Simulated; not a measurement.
This script drives the program through its Python package.

The script, `hfpt3_prototypes.py`:
```python
# -*- coding: utf-8 -*-
'''Relaxed energies of HfPt3 in several structure types.'''

import warnings

import dft as az
import numpy as np
import spglib


def fe3al(a_site, b_site, a):
    return (
        az.Lattice.fcc(a)
        .space_group(225)
        .atom(a_site, (0, 0, 0))
        .atom(b_site, (0.5, 0.5, 0.5))
        .atom(b_site, (0.25, 0.25, 0.25))
        .primitive()
    )


def reo3(A, B, a):
    return (
        az.Lattice.cubic(a)
        .space_group(221)
        .atom(A, (0, 0, 0))
        .atom(B, (0.5, 0, 0))
    )


def cu3au(a_site, b_site, a):
    return (
        az.Lattice.cubic(a)
        .space_group(221)
        .atom(a_site, (0, 0, 0))
        .atom(b_site, (0, 0.5, 0.5))
    )


def run_phase(name, crystal):
    calc = (
        crystal.calculation()
        .basis(24 * az.Ry, xc_grid=1)
        .functional('pbesol', dispersion='D4')
        .accuracy('low')
        .scf(tolerance=1e-05, lower_state_search='standard')
        .kpoints(spacing=0.3)
        .occupations('fermi_dirac', width=0.05)
        .stress()
        .band_table()
    )
    calc = calc.relax(force_tolerance=0.03, cell=True)
    return calc.run(threads=1)

def relaxed_twice(name, crystal):
    # the second pass draws mesh and plane waves anew for the relaxed cell
    first = run_phase(name, crystal)
    again = az.Crystal(lattice=az.Lattice.of(first.lattice.cell_ang))
    for site in first.report['lattice']['sites']:
        again = again.atom(site['symbol'], site['position_frac'])
    return run_phase(name, again)


def volume_per_atom(outcome):
    return abs(np.linalg.det(outcome.lattice.cell_ang)) / len(outcome.lattice.sites)


def space_group(outcome):
    sites = outcome.report['lattice']['sites']
    kinds = sorted({site['symbol'] for site in sites})
    cell = (outcome.lattice.cell_ang, [site['position_frac'] for site in sites], [kinds.index(site['symbol']) for site in sites])
    return spglib.get_spacegroup(cell, symprec=0.01)


def pressure_gpa(outcome):
    return float(np.trace(outcome.report['stress_gpa']) / 3)


def main():
    # starting lattice constants are rough guesses; the relaxation finds the rest
    warnings.simplefilter('ignore')

    phases = {}
    phases['Fe3Al'] = fe3al('Hf', 'Pt', 6.35)
    phases['ReO3'] = reo3('Hf', 'Pt', 4.37)
    phases['Cu3Au'] = cu3au('Hf', 'Pt', 4.0)

    done = {}
    for name, crystal in phases.items():
        try:
            done[name] = relaxed_twice(name, crystal)
        except az.NonConvergedError as error:
            print(name, 'did not converge:', str(error)[:120])

    energy = {name: o.report['energy_sigma0_ev'] / len(o.lattice.sites) for name, o in done.items()}
    lowest = min(energy.values())
    rows = [(name, len(o.lattice.sites), 1000 * (energy[name] - lowest), volume_per_atom(o), space_group(o), pressure_gpa(o)) for name, o in done.items()]
    rows.sort(key=lambda row: row[2])
    print('     phase       atoms  dE (meV/atom)  V (A^3/atom)  space group     P (GPa)')
    for row in rows:
        print(f'{str(row[0]):>10}  {row[1]:10d}  {row[2]:13.1f}  {row[3]:12.3f}  {str(row[4]):>11}  {row[5]:10.2f}')
    print('order:', ' < '.join(row[0] for row in rows))


if __name__ == '__main__':
    main()
```

It is started by `python hfpt3_prototypes.py`. Estimate its wall time and peak memory on 1 thread of Arm Neoverse V2, on a shared host.

It took about 73 s, with a peak of 0.45 GiB, for 6 runs of the engine.

```console
$ python hfpt3_prototypes.py
     phase       atoms  dE (meV/atom)  V (A^3/atom)  space group     P (GPa)
     Cu3Au           4            0.0        15.628  Pm-3m (221)       -0.01
     Fe3Al           4          358.5        16.089  Fm-3m (225)        0.03
      ReO3           4         2592.6        29.227  Pm-3m (221)        0.02
order: Cu3Au < Fe3Al < ReO3
```

Caveats:
- The settings weren't tested for convergence.
- The cutoff lies under the one recommended for these potentials.
- Under the recommended cutoff a pressure can be off by several GPa, even in sign.
- Dispersion corrections can be off by several per cent in the lattices of metals, and by several GPa in the pressure at a fixed cell.
- For the metals among these phases the mesh is modest: differences between phases can be off by up to 40 meV an atom.
- The program warned that this SCF threshold is loose for forces or stresses.
- Pressure is positive in compression.
- Spin-orbit coupling, which matters for elements this heavy, is left out.
- The cells are built on prototypes, so most aren't the phase found in nature. Rows bear the name of their start, and a relaxation keeps or raises the symmetry. Differences under about 40 meV an atom lie within the error of mesh and functional.
- The script silences warnings, which a real study should read.

(A comment or docstring line of the script was reworded after the run, the code is as it ran.)
